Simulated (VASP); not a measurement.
Crystal: Te2Os.

```
Os Te
1.0
     0.00000    3.16926    3.16926
     3.16926    0.00000    3.16926
     3.16926    3.16926    0.00000
Os Te
1 2
Direct
  0.00000 0.00000 0.00000
  0.25000 0.25000 0.25000
  0.75000 0.75000 0.75000
```

The cell comes from a database or a generator and needn't be the stable form of this composition.

The cell isn't the ideal one: cell and atoms relaxed from a first guess.

```yaml
Program: VASP 6.6.1
Task: relaxation of cell and atoms
Functional: PBE
Potentials_or_basis: VASP PAW PBE potentials, release 64 (Os, Te)
Cutoff: 600 eV
k_mesh: 10 × 10 × 10
Occupations: fermi-dirac, width 0.08 eV
Spin: no spin polarisation
```

At the start: pressure 14.3 GPa; volume 21.22 Å³/atom.

Task: Where does the relaxation end?

Result: Over 17 steps the energy falls by 84.2 meV/atom and the volume is 23.29 Å³/atom (+9.8 %); space group Fm-3m (No. 225, to 0.05 Å).

The path:
| step | energy change (eV) | largest force (eV/Å) | pressure (GPa) | volume (Å³) |
| --- | --- | --- | --- | --- |
| 1 | 0.0000 | 0.0000 | 14.30 | 63.67 |
| 2 | 0.3905 | 0.0000 | -13.44 | 82.75 |
| 3 | -0.2521 | 0.0000 | -0.56 | 70.21 |
| 4 | -0.2527 | 0.0000 | -0.08 | 69.93 |
| 5 | -0.2527 | 0.0000 | 0.15 | 69.80 |
| 6 | -0.2527 | 0.0000 | 0.14 | 69.80 |
| 7 | -0.2527 | 0.0000 | 0.13 | 69.81 |
| 8 | -0.2527 | 0.0000 | 0.12 | 69.81 |
| 9 | -0.2527 | 0.0000 | 0.12 | 69.81 |
| 10 | -0.2527 | 0.0000 | 0.12 | 69.81 |
| 11 | -0.2527 | 0.0000 | 0.12 | 69.81 |
| 12 | -0.2527 | 0.0000 | 0.12 | 69.81 |
| 13 | -0.2527 | 0.0000 | 0.11 | 69.81 |
| 14 | -0.2527 | 0.0000 | 0.11 | 69.82 |
| 15 | -0.2527 | 0.0000 | 0.10 | 69.83 |
| 16 | -0.2527 | 0.0000 | 0.06 | 69.85 |
| 17 | -0.2527 | 0.0000 | -0.01 | 69.88 |

Final structure:
```yaml
crystal:
  lattice:
    - [0.00000, 3.26922, 3.26922]
    - [3.26922, 0.00000, 3.26922]
    - [3.26922, 3.26922, 0.00000]
  atoms:
    - { symbol: Os, position: [0.00000, 0.00000, 0.00000] }
    - { symbol: Te, position: [0.25000, 0.25000, 0.25000] }
    - { symbol: Te, position: [0.75000, 0.75000, 0.75000] }
```

Run time: the PBE cell relaxation behind this (3 atoms in its input) took 3.8 min of wall time on one MPI rank of Intel Xeon Platinum 8375C (Ice Lake). Launch command: `mpirun -np 1 vasp_std > vasp.out`. The host was shared with other jobs, which can slow a run.
